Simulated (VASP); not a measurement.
# BaF2 in VASP: one cell, several levels of theory

What does VASP give for BaF2 (fluorite), under +3.0 % equal strain in all directions, the cell held fixed? Runs: PBE, r2SCAN. The results are then set beside those of the unnamed code for the same cell.

Code: VASP 6.6.1. PAW datasets, plane waves. Calculated at 0 K for a non-magnetic cell.

## (1) The structure to begin with

The cell comes from an earlier relaxation with r2SCAN in another program.

It is cubic, Fm-3m (No. 225); a = 6.380 Å in the conventional setting, 21.64 Å³ an atom. Ba has 8 F at 2.76 Å; F has 4 Ba at 2.76 Å.

Structure file:

```xyz
3
Lattice="0.0000 3.1901 3.1901 3.1901 0.0000 3.1901 3.1901 3.1901 0.0000" Properties=species:S:1:pos:R:3 pbc="T T T"
Ba    0.0000    0.0000    0.0000
F     1.5950    1.5950    1.5950
F     4.7851    4.7851    4.7851
```

## (2) Single point with PBE

INCAR

```
ENCUT = 520.000000
SIGMA = 0.020000
EDIFF = 1.00e-07
GGA = PE
PREC = Accurate
IBRION = -1
ISIF = 2
ISMEAR = -1
NBANDS = 19
NELM = 120
NSW = 0
LASPH = .TRUE.
LCHARG = .TRUE.
LELF = .TRUE.
LWAVE = .FALSE.
LREAL = .FALSE.
```

KPOINTS

```
KPOINTS created by Atomic Simulation Environment
0
Gamma
8 8 8
0 0 0
```

KPOINTS_OPT

```
special points
7
Reciprocal
0.0000000000 0.0000000000 0.0000000000 1
0.5000000000 0.0000000000 0.5000000000 1
0.6250000000 0.2500000000 0.6250000000 1
0.3750000000 0.3750000000 0.7500000000 1
0.5000000000 0.5000000000 0.5000000000 1
0.5000000000 0.2500000000 0.7500000000 1
0.0000000000 0.2187500000 -0.2187500000 1
```

POSCAR

```
Ba F
 1.0000000000000000
     0.0000000000000000    3.1900786851000000    3.1900786851000000
     3.1900786851000000    0.0000000000000000    3.1900786851000000
     3.1900786851000000    3.1900786851000000    0.0000000000000000
 Ba  F
   1   2
Cartesian
  0.0000000000000000  0.0000000000000000  0.0000000000000000
  1.5950393425500000  1.5950393425500000  1.5950393425500000
  4.7851180276500003  4.7851180276500003  4.7851180276500003
```

Potentials: the recommended PBE PAW datasets, 24 valence electrons in the neutral cell.

Started as:

```console
> mpirun -np 1 vasp_std
```

Printed to the terminal (iteration lines stand in OSZICAR):

```text
POSCAR found type information on POSCAR BaF
 POSCAR found :  2 types and       3 ions
 LDA part: xc-table for (Slater+PW92), standard interpolation
 POSCAR, INCAR and KPOINTS ok, starting setup
 FFT: planning ... GRIDC
 FFT: planning ... GRID_SOFT
 FFT: planning ... GRID
 WAVECAR not read
 entering main loop
 Start KPOINTS_OPT (optional k-point list driver)
k-point batch [1-7\7]
```

OSZICAR:

```text
N       E                     dE             d eps       ncg     rms          rms(c)
DAV:   1     0.148044377086E+03    0.14804E+03   -0.12808E+04  1102   0.116E+03
DAV:   2    -0.113813675069E+02   -0.15943E+03   -0.15450E+03  1407   0.259E+02
DAV:   3    -0.187947817447E+02   -0.74134E+01   -0.73835E+01  1329   0.570E+01
DAV:   4    -0.189309097029E+02   -0.13613E+00   -0.13585E+00  1436   0.698E+00
DAV:   5    -0.189346321518E+02   -0.37224E-02   -0.37216E-02  1262   0.887E-01    0.829E+00
DAV:   6    -0.171023117210E+02    0.18323E+01   -0.81013E+00  1156   0.202E+01    0.386E+00
DAV:   7    -0.170845085169E+02    0.17803E-01   -0.23919E-01  1209   0.382E+00    0.199E+00
DAV:   8    -0.171013804817E+02   -0.16872E-01   -0.66031E-02  1160   0.271E+00    0.263E-01
DAV:   9    -0.171082383544E+02   -0.68579E-02   -0.78851E-03  1210   0.609E-01    0.139E-01
DAV:  10    -0.171115569653E+02   -0.33186E-02   -0.30673E-03  1138   0.348E-01    0.331E-02
DAV:  11    -0.171115521756E+02    0.47898E-05   -0.67790E-05  1271   0.628E-02    0.157E-02
DAV:  12    -0.171115826959E+02   -0.30520E-04   -0.35323E-05  1160   0.406E-02    0.359E-03
DAV:  13    -0.171115829689E+02   -0.27305E-06   -0.64435E-07  1326   0.548E-03    0.242E-03
DAV:  14    -0.171115837709E+02   -0.80202E-06   -0.92481E-07  1147   0.762E-03    0.127E-03
DAV:  15    -0.171115837008E+02    0.70129E-07   -0.35157E-08   967   0.147E-03
   1 F= -.17111584E+02 E0= -.17111584E+02  d E =-.692331E-12
       N       E                     dE             ncg
DAV:   1     0.495404602738E+03   -0.46242E+04      266
DAV:   2    -0.553406879227E+03   -0.10488E+04      358
DAV:   3    -0.610515589845E+03   -0.57109E+02      326
DAV:   4    -0.611877750971E+03   -0.13622E+01      357
DAV:   5    -0.611899625348E+03   -0.21874E-01      315
DAV:   6    -0.611900261878E+03   -0.63653E-03      347
DAV:   7    -0.611900284058E+03   -0.22180E-04      309
DAV:   8    -0.611900285009E+03   -0.95118E-06      256
DAV:   9    -0.611900285052E+03   -0.42613E-07      211
```

The lines after F= are the extra pass for the points of KPOINTS_OPT, at fixed density; their E is not a total energy.

Parts of OUTCAR:

```text
k-points           NKPTS =     29   k-points in BZ     NKDIM =     29   number of bands    NBANDS=     19

   NELECT =      24.0000    total number of electrons

   dimension x,y,z NGX =    36 NGY =   36 NGZ =   36
   dimension x,y,z NGXF=    72 NGYF=   72 NGZF=   72

  energy-cutoff  :      520.00
  volume of cell :       64.93
      direct lattice vectors                 reciprocal lattice vectors
     0.000000000  3.190078685  3.190078685    -0.156735946  0.156735946  0.156735946
     3.190078685  0.000000000  3.190078685     0.156735946 -0.156735946  0.156735946
     3.190078685  3.190078685  0.000000000     0.156735946  0.156735946 -0.156735946

 k-points in reciprocal lattice and weights: KPOINTS created by Atomic Simulation Env
   0.00000000  0.00000000  0.00000000       0.002
   0.12500000  0.00000000  0.00000000       0.016
   0.25000000  0.00000000  0.00000000       0.016
   0.37500000  0.00000000  0.00000000       0.016
   0.50000000  0.00000000  0.00000000       0.008
   0.12500000  0.12500000  0.00000000       0.012
   0.25000000  0.12500000  0.00000000       0.047
   0.37500000  0.12500000  0.00000000       0.047
[... 21 more k-points ...]

 E-fermi :  -1.8714

 k-point     1 :       0.0000    0.0000    0.0000
  band No.  band energies     occupation
      1     -25.7601      2.00000
      2     -21.2388      2.00000
      3     -21.2043      2.00000
      4     -10.6899      2.00000
      5     -10.6899      2.00000
      6     -10.6899      2.00000
      7      -3.6457      2.00000
      8      -3.6457      2.00000
      9      -3.6457      2.00000
     10      -2.4332      2.00000
     11      -2.4332      2.00000
     12      -2.4332      2.00000
     13       3.9965      0.00000
     14       6.4565      0.00000
     15       6.4565      0.00000
     16       8.3195      0.00000
     17       8.3195      0.00000
     18       8.3195      0.00000
     19      12.4752      0.00000

 k-point     2 :       0.1250    0.0000    0.0000
  band No.  band energies     occupation
      1     -25.7425      2.00000
      2     -21.2603      2.00000
      3     -21.2150      2.00000
      4     -10.7101      2.00000
      5     -10.7066      2.00000
      6     -10.7066      2.00000
      7      -3.5900      2.00000
      8      -3.5900      2.00000
      9      -3.5145      2.00000
     10      -2.5321      2.00000
     11      -2.4560      2.00000
     12      -2.4560      2.00000
     13       4.3255      0.00000
     14       6.4444      0.00000
     15       6.4444      0.00000
     16       8.1494      0.00000
     17       8.3366      0.00000
     18       8.3366      0.00000
     19      11.8100      0.00000

 k-point     3 :       0.2500    0.0000    0.0000
  band No.  band energies     occupation
      1     -25.6991      2.00000
      2     -21.3125      2.00000
      3     -21.2436      2.00000
      4     -10.7552      2.00000
      5     -10.7460      2.00000
      6     -10.7460      2.00000
      7      -3.4585      2.00000
      8      -3.4585      2.00000
      9      -3.1938      2.00000
     10      -2.7366      2.00000
     11      -2.5060      2.00000
     12      -2.5060      2.00000
     13       5.0982      0.00000
     14       6.4265      0.00000
     15       6.4265      0.00000
     16       7.7802      0.00000
     17       8.3958      0.00000
     18       8.3958      0.00000
     19      10.7807      0.00000

 k-point     4 :       0.3750    0.0000    0.0000
  band No.  band energies     occupation
      1     -25.6545      2.00000
      2     -21.3663      2.00000
      3     -21.2718      2.00000
      4     -10.7958      2.00000
      5     -10.7844      2.00000
      6     -10.7844      2.00000
      7      -3.3341      2.00000
      8      -3.3341      2.00000
      9      -2.9057      2.00000
     10      -2.8640      2.00000
     11      -2.5457      2.00000
     12      -2.5457      2.00000
     13       5.8429      0.00000
     14       6.4222      0.00000
     15       6.4222      0.00000
     16       7.3584      0.00000
     17       8.4866      0.00000
     18       8.4866      0.00000
     19      10.3986      0.00000

[... the tables of k-points 5 to 29 left out ...]

  Total       -0.9040224     -0.9040224     -0.9040224      0.0000000     -0.0000000      0.0000000
  in kB      -22.3077406    -22.3077406    -22.3077406      0.0000000     -0.0000000      0.0000000
  external PRESSURE =     -22.3077406 kB  Pullay stress =       0.0000000 kB

 POSITION                                       TOTAL-FORCE (eV/Angst)
 -----------------------------------------------------------------------------------
      0.00000      0.00000      0.00000        -0.000000     -0.000000     -0.000000
      1.59504      1.59504      1.59504        -0.000000      0.000000     -0.000000
      4.78512      4.78512      4.78512         0.000000      0.000000      0.000000
 -----------------------------------------------------------------------------------
    total drift:                                0.000000      0.000000      0.000000

  FREE ENERGIE OF THE ION-ELECTRON SYSTEM (eV)
  ---------------------------------------------------
  free  energy   TOTEN  =       -17.1115837008 eV

  energy  without entropy=      -17.1115837008  energy(sigma->0) =      -17.11158370
```

Hardware: 1 MPI rank of Intel Xeon Platinum 8488C, shared host.

The levels at the points of KPOINTS_OPT are read from vasprun.xml.

Levels at the named points, in eV from the top of band v (v: the last filled band by count, c: the next):

```
point    v−1      v     c   c+1
    Γ  -0.05  -0.05  6.38  8.84
    X  -0.26  -0.06  7.07  8.56
    U  -0.14  -0.11  7.34  8.88
    K  -0.14  -0.11  7.34  8.88
    L  -0.17  -0.17  8.59  8.81
    W  -0.22  -0.11  7.36  9.35
```

PBE gives an indirect gap of 6.38 eV, from (0.00, 0.22, -0.22) to Γ; the least direct gap is 6.43 eV. Pressure: -2.23 GPa; the forces vanish within 0.01 eV/Å.

Axes a, b and c in the maps are those of this run's conventional cell (a, b, c = 6.380, 6.380, 6.380 Å).

Density in a lattice plane of the grid's cell (edges 6.38 and 6.38 Å, at 0.250 of the third edge), which holds F.

Ten even steps from '0' (0.04 e/Å³) to '9' (12.28 e/Å³):
```
000000000000000000000000
000000000000000000000000
000000100000000000100000
000014641000000014641000
000027972000000027972000
000014641000000014641000
000000100000000000100000
000000000000000000000000
000000000000000000000000
000000000000000000000000
000000000000000000000000
000000000000000000000000
000000100000000000100000
000014641000000014641000
000027972000000027972000
000014641000000014641000
000000100000000000100000
000000000000000000000000
000000000000000000000000
000000000000000000000000
```
Columns run along the first of these edges and rows up along the second, over one cell in 24 and 20 even steps from the bottom left corner. Atoms in the plane (fractional): F at (0.25, 0.25), F at (0.75, 0.75), F at (0.25, 0.75), F at (0.75, 0.25).

ELF in the same plane.

Ten even steps from '0' (0.02) to '9' (0.81):
```
100001110000100001110000
000146664100000146664100
001589998510001589998510
004899999840004899999840
015898789851015898789851
004899999840004899999840
001589998510001589998510
000146664100000146664100
100001110000100001110000
210000000001210000000001
100001110000100001110000
000146664100000146664100
001589998510001589998510
004899999840004899999840
015898789851015898789851
004899999840004899999840
001589998510001589998510
000146664100000146664100
100001110000100001110000
210000000001210000000001
```
Columns run along the first of these edges and rows up along the second, over one cell in 24 and 20 even steps from the bottom left corner. Atoms in the plane (fractional): F at (0.25, 0.25), F at (0.75, 0.75), F at (0.25, 0.75), F at (0.75, 0.25).

Both are smooth fields of the valence electrons: close to the nuclei they are not physical.

Maxima of ELF outside the ion cores: 0.82 in the shell around F, 0.6 Å from F.

## (3) r2SCAN

INCAR

```
ENCUT = 520.000000
SIGMA = 0.010000
EDIFF = 1.00e-07
ALGO = Normal
METAGGA = R2SCAN
PREC = Accurate
IBRION = -1
ISIF = 2
ISMEAR = 0
NBANDS = 19
NELM = 120
NSW = 0
LASPH = .TRUE.
LCHARG = .FALSE.
LWAVE = .FALSE.
LREAL = .FALSE.
```

KPOINTS is that of step 2.

KPOINTS_OPT is that of step 2.

POSCAR is that of step 2.

Started as:

```console
> mpirun -np 1 vasp_std
```

Printed to the terminal (iteration lines stand in OSZICAR):

```text
POSCAR found type information on POSCAR BaF
 POSCAR found :  2 types and       3 ions
 -----------------------------------------------------------------------------
|                                                                             |
|                                                                             |
|     You enforced a specific xc type in the INCAR file but a different       |
|     I HOPE YOU KNOW WHAT YOU ARE DOING!                                     |
|                                                                             |
 -----------------------------------------------------------------------------

 LDA part: xc-table for (None), standard interpolation
 POSCAR, INCAR and KPOINTS ok, starting setup
 FFT: planning ... GRIDC
 FFT: planning ... GRID_SOFT
 FFT: planning ... GRID
 WAVECAR not read
 entering main loop
 Start KPOINTS_OPT (optional k-point list driver)
k-point batch [1-7\7]
```

OSZICAR:

```text
N       E                     dE             d eps       ncg     rms          rms(c)
DAV:   1     0.117781897770E+03    0.11778E+03   -0.13143E+04  1102   0.120E+03
DAV:   2    -0.463539717393E+02   -0.16414E+03   -0.15902E+03  1407   0.268E+02
DAV:   3    -0.540724722092E+02   -0.77185E+01   -0.76868E+01  1375   0.587E+01
DAV:   4    -0.541801308694E+02   -0.10766E+00   -0.10739E+00  1395   0.674E+00
DAV:   5    -0.541829526945E+02   -0.28218E-02   -0.28215E-02  1297   0.784E-01    0.748E+00
DAV:   6    -0.449370548089E+02    0.92459E+01   -0.35983E+00  1228   0.163E+01    0.300E+00
DAV:   7    -0.449912704011E+02   -0.54216E-01   -0.12107E+00  1284   0.766E+00    0.242E+00
DAV:   8    -0.452199493003E+02   -0.22868E+00   -0.15768E+00  1114   0.919E+00    0.323E+00
DAV:   9    -0.450155379737E+02    0.20441E+00   -0.69871E-01  1168   0.565E+00    0.375E-01
DAV:  10    -0.450137314458E+02    0.18065E-02   -0.45130E-02  1196   0.153E+00    0.282E-01
DAV:  11    -0.450134593512E+02    0.27209E-03   -0.42527E-03  1126   0.475E-01    0.851E-02
DAV:  12    -0.450135532988E+02   -0.93948E-04   -0.22662E-04  1183   0.126E-01    0.297E-02
DAV:  13    -0.450135536462E+02   -0.34741E-06   -0.93547E-05  1280   0.636E-02    0.143E-02
DAV:  14    -0.450135506578E+02    0.29884E-05   -0.73804E-06  1234   0.202E-02    0.448E-03
DAV:  15    -0.450135504224E+02    0.23542E-06   -0.89875E-07  1253   0.708E-03    0.116E-03
DAV:  16    -0.450135503645E+02    0.57813E-07   -0.22521E-07  1078   0.334E-03
   1 F= -.45013550E+02 E0= -.45013550E+02  d E =-.141687E-43
       N       E                     dE             ncg
DAV:   1     0.401438721453E+03   -0.47182E+04      266
DAV:   2    -0.680745783964E+03   -0.10822E+04      350
DAV:   3    -0.737574078237E+03   -0.56828E+02      329
DAV:   4    -0.738849751842E+03   -0.12757E+01      343
DAV:   5    -0.738870121209E+03   -0.20369E-01      317
DAV:   6    -0.738871005996E+03   -0.88479E-03      352
DAV:   7    -0.738871036339E+03   -0.30343E-04      309
DAV:   8    -0.738871037560E+03   -0.12205E-05      267
DAV:   9    -0.738871037614E+03   -0.54317E-07      225
```

OUTCAR, selected sections:

```text
k-points           NKPTS =     29   k-points in BZ     NKDIM =     29   number of bands    NBANDS=     19

   NELECT =      24.0000    total number of electrons

   dimension x,y,z NGX =    36 NGY =   36 NGZ =   36
   dimension x,y,z NGXF=    72 NGYF=   72 NGZF=   72

  energy-cutoff  :      520.00
  volume of cell :       64.93
      direct lattice vectors                 reciprocal lattice vectors
     0.000000000  3.190078685  3.190078685    -0.156735946  0.156735946  0.156735946
     3.190078685  0.000000000  3.190078685     0.156735946 -0.156735946  0.156735946
     3.190078685  3.190078685  0.000000000     0.156735946  0.156735946 -0.156735946

 k-points in reciprocal lattice and weights: KPOINTS created by Atomic Simulation Env
   0.00000000  0.00000000  0.00000000       0.002
   0.12500000  0.00000000  0.00000000       0.016
   0.25000000  0.00000000  0.00000000       0.016
   0.37500000  0.00000000  0.00000000       0.016
   0.50000000  0.00000000  0.00000000       0.008
   0.12500000  0.12500000  0.00000000       0.012
   0.25000000  0.12500000  0.00000000       0.047
   0.37500000  0.12500000  0.00000000       0.047
[... 21 more k-points ...]

 E-fermi :  -2.8087

 k-point     1 :       0.0000    0.0000    0.0000
  band No.  band energies     occupation
      1     -26.7950      2.00000
      2     -22.8671      2.00000
      3     -22.8520      2.00000
      4     -11.2673      2.00000
      5     -11.2673      2.00000
      6     -11.2673      2.00000
      7      -4.1384      2.00000
      8      -4.1384      2.00000
      9      -4.1384      2.00000
     10      -2.9476      2.00000
     11      -2.9475      2.00000
     12      -2.9475      2.00000
     13       4.0680      0.00000
     14       6.6551      0.00000
     15       6.6551      0.00000
     16       8.6621      0.00000
     17       8.6621      0.00000
     18       8.6621      0.00000
     19      12.6816      0.00000

 k-point     2 :       0.1250    0.0000    0.0000
  band No.  band energies     occupation
      1     -26.7737      2.00000
      2     -22.8802      2.00000
      3     -22.8740      2.00000
      4     -11.2882      2.00000
      5     -11.2842      2.00000
      6     -11.2842      2.00000
      7      -4.0835      2.00000
      8      -4.0835      2.00000
      9      -4.0087      2.00000
     10      -3.0415      2.00000
     11      -2.9692      2.00000
     12      -2.9692      2.00000
     13       4.3902      0.00000
     14       6.6356      0.00000
     15       6.6356      0.00000
     16       8.4879      0.00000
     17       8.6803      0.00000
     18       8.6803      0.00000
     19      11.9785      0.00000

 k-point     3 :       0.2500    0.0000    0.0000
  band No.  band energies     occupation
      1     -26.7210      2.00000
      2     -22.9438      2.00000
      3     -22.8985      2.00000
      4     -11.3352      2.00000
      5     -11.3243      2.00000
      6     -11.3243      2.00000
      7      -3.9538      2.00000
      8      -3.9538      2.00000
      9      -3.6930      2.00000
     10      -3.2378      2.00000
     11      -3.0169      2.00000
     12      -3.0169      2.00000
     13       5.1509      0.00000
     14       6.6020      0.00000
     15       6.6020      0.00000
     16       8.0774      0.00000
     17       8.7427      0.00000
     18       8.7427      0.00000
     19      10.9772      0.00000

 k-point     4 :       0.3750    0.0000    0.0000
  band No.  band energies     occupation
      1     -26.6663      2.00000
      2     -23.0117      2.00000
      3     -22.9208      2.00000
      4     -11.3778      2.00000
      5     -11.3634      2.00000
      6     -11.3634      2.00000
      7      -3.8311      2.00000
      8      -3.8311      2.00000
      9      -3.4038      2.00000
     10      -3.3680      2.00000
     11      -3.0548      2.00000
     12      -3.0548      2.00000
     13       5.9396      0.00000
     14       6.5843      0.00000
     15       6.5843      0.00000
     16       7.4743      0.00000
     17       8.8366      0.00000
     18       8.8366      0.00000
     19      10.7693      0.00000

[... the tables of k-points 5 to 29 left out ...]

  Total       -1.5148797     -1.5148797     -1.5148797      0.0000000      0.0000000      0.0000000
  in kB      -37.3813121    -37.3813121    -37.3813121      0.0000000      0.0000000      0.0000000
  external PRESSURE =     -37.3813121 kB  Pullay stress =       0.0000000 kB

 POSITION                                       TOTAL-FORCE (eV/Angst)
 -----------------------------------------------------------------------------------
      0.00000      0.00000      0.00000        -0.000000      0.000000     -0.000000
      1.59504      1.59504      1.59504         0.000000      0.000000      0.000000
      4.78512      4.78512      4.78512        -0.000000     -0.000000     -0.000000
 -----------------------------------------------------------------------------------
    total drift:                                0.000000      0.000000      0.000000

  FREE ENERGIE OF THE ION-ELECTRON SYSTEM (eV)
  ---------------------------------------------------
  free  energy   TOTEN  =       -45.0135503645 eV

  energy  without entropy=      -45.0135503645  energy(sigma->0) =      -45.01355036
```

Hardware: 1 MPI rank of Intel Xeon Platinum 8488C, shared host.

The levels at the points of KPOINTS_OPT are read from vasprun.xml.

Band energies at the special points (eV, zero at the top of v, the last band that the electrons fill by count):

```
point    v−1      v     c    c+1
    Γ  -0.05  -0.05  6.97   9.55
    X  -0.26  -0.07  7.52   9.39
    U  -0.14  -0.12  7.81   9.71
    K  -0.14  -0.12  7.81   9.71
    L  -0.17  -0.17  9.41   9.48
    W  -0.22  -0.11  7.82  10.04
```

Gap with r2SCAN: 6.97 eV, valence top at (0.00, 0.22, -0.22), conduction bottom at Γ. Least direct gap: 7.02 eV. The pressure is -3.74 GPa; the forces vanish within 0.01 eV/Å.

## (4) What came out

| level | gap (eV) | pressure (GPa) | unnamed code: gap (eV) | unnamed code: pressure (GPa) |
| --- | --- | --- | --- | --- |
| PBE | 6.38 | -2.23 | 6.44 | -2.95 |
| r2SCAN | 6.97 | -3.74 | 7.03 | -4.38 |

What this shows: The gap spans 6.38 eV (PBE) to 6.97 eV (r2SCAN). Spin-orbit coupling is left out, though the cell holds Ba (Z = 56). At this one volume the pressure spans -3.7 GPa (r2SCAN) to -2.2 GPa (PBE): PBE wants the largest cell and r2SCAN the smallest. The two programs agree on the gap within 0.08 eV, far less than the spread between functionals. Datasets and cutoffs are each program's own.

Wall times with 3 atoms in the input: PBE single point, 36 s; r2SCAN single point, 1.8 min. They ran on one MPI rank of Intel Xeon Platinum 8488C. The times give a sense of scale, and aren't a controlled comparison. The machines were shared with other jobs.
